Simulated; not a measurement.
## SrMgCl$_{4}$ (P2) at 2 levels of theory

One geometry, relaxed with PBE; plane waves with PAW potentials, scalar-relativistic. No spin polarisation. Gaps are the least over mesh and band path; pressure is positive in compression.

```cif
data_structure
_symmetry_space_group_name_H-M 'P2'
_symmetry_Int_Tables_number 3
_cell_length_a 5.0838
_cell_length_b 5.0634
_cell_length_c 6.8476
_cell_angle_alpha 90.000
_cell_angle_beta 106.047
_cell_angle_gamma 90.000
_cell_volume 169.40
loop_
_atom_site_label
_atom_site_type_symbol
_atom_site_symmetry_multiplicity
_atom_site_Wyckoff_symbol
_atom_site_fract_x
_atom_site_fract_y
_atom_site_fract_z
_atom_site_occupancy
Sr1 Sr 1 d 0.50000 0.53170 0.50000 1
Mg1 Mg 1 a 0.00000 0.84408 0.00000 1
Cl1 Cl 2 e 0.38676 0.02510 0.23597 1
Cl2 Cl 2 e 0.10029 0.53663 0.76448 1
```

```json
{"level": "PBE", "cutoff (eV)": "420", "k mesh": "6×6×4", "gap (eV)": "4.77", "pressure (GPa)": "0.0"}
```

Task: What comes out on the same cell with r2SCAN?

Result:
```tsv
level	cutoff (eV)	k mesh	gap (eV)	pressure (GPa)
r2SCAN	500	6×6×4	5.44	-0.9
```

The cell was found from a structure generator's guess, not taken from experiment.

Wall-clock times with 6 atoms in the input, where recorded: PBE cell relaxation, 13 s; PBE single point, 47 s; r2SCAN single point, 72 s. They ran on 4 threads of Intel Xeon Platinum 8488C (Sapphire Rapids). The times give a sense of scale, and aren't a controlled comparison. The hosts were shared with other jobs. The program was a development build.
